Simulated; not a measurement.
**GaAs: the cell at several levels of theory**

An exercise on one series of results from a longer session: the logs are not shown, and one member is left open.

Code: an electronic-structure code. PAW datasets, plane waves, zero pressure. No spin polarisation and no zero-point or thermal motion; the cell was built from a prototype and may be hypothetical.

### The structure to begin with

The sheet's in-plane cell has a = 3.873 Å, b = 3.873 Å (γ = 120.0°), and its outermost atoms lie 0.40 Å apart along the normal. Around Ga lie 3 As at 2.27 Å; around As lie 3 Ga at 2.27 Å.

Coordinates:

```xyz
2
Lattice="3.8733 0.0000 0.0000 -1.9366 3.3544 0.0000 0.0000 0.0000 16.0000" Properties=species:S:1:pos:R:3 pbc="T T F"
Ga    0.0000    2.2362    8.0000
As    1.9366    1.1181    8.4000
```
The sheet repeats along a and b alone.

Set-up of the first run:

input.yaml reads:

```yaml
crystal:
  lattice:
    - [3.8732761537, 0.0, 0.0]
    - [-1.9366380769, 3.354355545, 0.0]
    - [0.0, 0.0, 16.0]
  atoms:
    - { symbol: Ga, position: [0.3333333333, 0.6666666667, 0.5] }
    - { symbol: As, position: [0.6666666667, 0.3333333333, 0.525] }
  periodic: [true, true, false]
kpoints:
  mp_grid: { grid: [12, 12, 1] }
hamiltonian:
  xc: pbe
scf:
  occupations: { method: fermi_dirac, width: 0.02 }
relax:
  f_tol: 0.005
  cell: {}
output:
  write_density: true
  write_potential: true
  elf: true
  volumetric_format: npy
```

Steps of the session up to this table: PBE: cell and atoms; r2SCAN: cell and atoms; Relaxing with PBEsol; LDA: cell and atoms; Relaxation with HSE06.

One of the session's tables, all rows but one given; the rest of the session is left out.

| level | a (Å) | area (Å²/atom) |
| --- | --- | --- |
| PBE | 4.043 | 7.078 |
| r2SCAN | ? | ? |
| PBEsol | 3.987 | 6.885 |
| LDA | 3.952 | 6.763 |
| HSE06 | 4.011 | 6.966 |

Estimate the missing values for r2SCAN.

**Answer.** a (Å): 3.994; area (Å²/atom): 6.907. In the column «a (Å)» it lies between PBEsol (3.987) and HSE06 (4.011).

What this shows: From the start to the first minimum the area moved by +9.0 %. The area runs from LDA (least) to PBE (most), a spread of 4.7 %, or 2.3 % in length if all axes shared it alike. The meshes differ: PBE 12×12×1, r2SCAN 6×6×1, PBEsol 6×6×1, LDA 6×6×1, HSE06 6×6×1.

Caveats from the session: Warnings in the runs' records: band table not solved further, xc potential rough in thin density, slab cell height set.

Wall times with 2 atoms in the input: LDA relaxation, 12 s; r2SCAN relaxation, 12 s; PBEsol relaxation, 18 s; PBE relaxation, 20 s; HSE06 relaxation, 67 s. They ran on one NVIDIA H100 GPU, with 2 threads of AMD EPYC 7R13 (Zen 3). Each time covers all that its run computed. The hosts were shared with other jobs. The program was a development build.
